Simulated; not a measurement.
Computed with DFT PBE, scalar-relativistic, plane waves, PAW. All cells share a 420 eV cutoff and Γ-centred k meshes spaced at most about 0.3 Å⁻¹ (about 0.25 or finer for metals, 2π included). No spin polarisation.

These are static total energies at zero pressure.

Two forms of HfGa₂Te₃ were relaxed alike.

A. Space group R-3m (No. 166), trigonal, a = 7.938 Å, c = 10.386 Å. Around Hf lie 6 Te at 2.87 Å; around Ga lie 3 Te at 3.01 Å and 1 Ga at 3.03 Å; Te is surrounded by 2 Hf at 2.87 Å and 2 Ga at 3.01 Å.

B. Space group P6/mmm (No. 191), hexagonal, a = 7.193 Å, c = 3.835 Å. Around Hf lie 6 Te at 3.60 Å and 2 Hf at 3.84 Å; Ga has 6 Te at 2.83 Å; Te is surrounded by 4 Ga at 2.83 Å, 4 Te at 3.60 Å and 2 Hf at 3.60 Å.

Question: Which form is favoured at zero pressure, and by what margin per atom?

Answer: A is lower, by 0.69 eV/atom. A has space group R-3m (No. 166), 31.5 Å³/atom and no gap on its mesh; B has space group P6/mmm (No. 191), 28.6 Å³/atom and no gap. Counting Te atoms around Ga and Hf (those within 1.25 times the shortest such distance or 1.15 times the sum of covalent radii, 1.27 where that leaves under three), A has Hf 6, Ga 3 and B has Hf 6, Ga 6. The lower one is the more open, so pressure narrows the difference. Both come from invented guesses.

These runs have no spin–orbit coupling, which can matter for Hf and Te. Cells relaxed within their symmetry can be saddle points.
